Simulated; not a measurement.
# Pt (square sheet): how the settings move a single-point run

How sensitive is a single-point run of Pt (square sheet) to its settings? A reference run comes first, then one run with altered input.

Computed with an electronic-structure code (reference: DFT, PBE, all-electron LAPW, scalar-relativistic, unless a step's input says otherwise).

## 1. The starting structure

It takes space group P4/mmm (No. 123, tetragonal). Conventional cell: a = 2.446 Å, b = 2.446 Å, c = 16.000 Å, α = 90.00°, β = 90.00°, γ = 90.00°. Pt (site symmetry 4/mmm) is surrounded by 4 Pt at 2.45 Å.

Coordinates:

```
CELL_PARAMETERS angstrom
2.44618 0.00000 0.00000
0.00000 2.44618 0.00000
0.00000 0.00000 16.00000
ATOMIC_POSITIONS crystal
Pt 0.00000 0.00000 0.50000
```

## 2. Reference

input.yaml

```yaml
crystal:
  lattice:
    - [2.4461764097, 0.0, 0.0]
    - [0.0, 2.4461764097, 0.0]
    - [0.0, 0.0, 16.0]
  atoms:
    - { symbol: Pt, position: [0.0, 0.0, 0.5] }
kpoints:
  mp_grid: { grid: [14, 14, 1] }
  band_path:
    path:
      - [0.0, 0.0, 0.0]
      - [0.0, 0.5, 0.0]
      - [0.5, 0.5, 0.0]
      - [0.0, 0.0, 0.0]
      - [0.0, 0.0, 0.5]
      - [0.0, 0.5, 0.5]
      - [0.5, 0.5, 0.5]
      - [0.0, 0.0, 0.5]
      - [0.0, 0.5, 0.0]
    npoints: 8
scf:
  occupations: { method: fermi_dirac, width: 0.02 }
hamiltonian:
  xc: pbe
  pseudopotentials: { kind: all_electron, lapw: { basis_error: 0.001 } }
output:
  forces: true
  stress: true
  eigenvalues: true
efield:
  axis: 3
  amplitude: 0
  dipole_correction: true
```

On the command line:

```sh
dft run input.yaml --threads 2 --pin off --max-ram 4096MiB --backend cpu --events-out ev --progress --plain --runs-dir out
```

## 3. Changing settings: symmetry.detect false, mp_grid.grid [18, 18, 1]

input.yaml: that of step 2 with these lines changed.

```diff
@@ -7,4 +7,5 @@
     - { symbol: Pt, position: [0.0, 0.0, 0.5] }
+  symmetry: { detect: false }
 kpoints:
-  mp_grid: { grid: [14, 14, 1] }
+  mp_grid: { grid: [18, 18, 1] }
   band_path:
```

**Question.** What will these runs give? Wanted: for each run, ending; energy change; gap; force.

The runs gave:

| run | ending | energy change | gap (eV) | force (eV/Å) | cycles | time |
| --- | --- | --- | --- | --- | --- | --- |
| reference | converged | 0 | 0.00 | 0.00 | 7 | 78 s |
| 1: symmetry.detect false, mp_grid.grid [18, 18, 1] | converged | +11.6 meV/atom | 0.00 | 0.00 | 8 | 4.1 min |

Residual by cycle in the longest SCF loop of each run; runs are numbered as in the table. The quantity is the density residual dr2, in eV.

| cycle | reference | run 1 |
| --- | --- | --- |
| 1 | 0.324 | 0.325 |
| 2 | 0.0532 | 0.0213 |
| 3 | 0.00205 | 0.00727 |
| 4 | 4.0e-4 | 0.00196 |
| 5 | 2.7e-5 | 2.0e-4 |
| 6 | 4.8e-7 | 5.6e-6 |
| 7 | 4.5e-9 | 2.1e-7 |
| 8 | - | 5.9e-9 |

What this shows: Changing the use of symmetry and k-point mesh moves the energy by +11.6 meV/atom. Sampling errors of the energy have no fixed sign. Of the settings changed, the mesh is the one that moves energies this far. Cost: 8 SCF cycles against 7, 4.1 min against 78 s.

Hardware for the timed runs behind this: 2 threads of Intel Xeon at 2.5 GHz (Skylake/Cascade Lake). The hosts were shared, and the program was a development build.
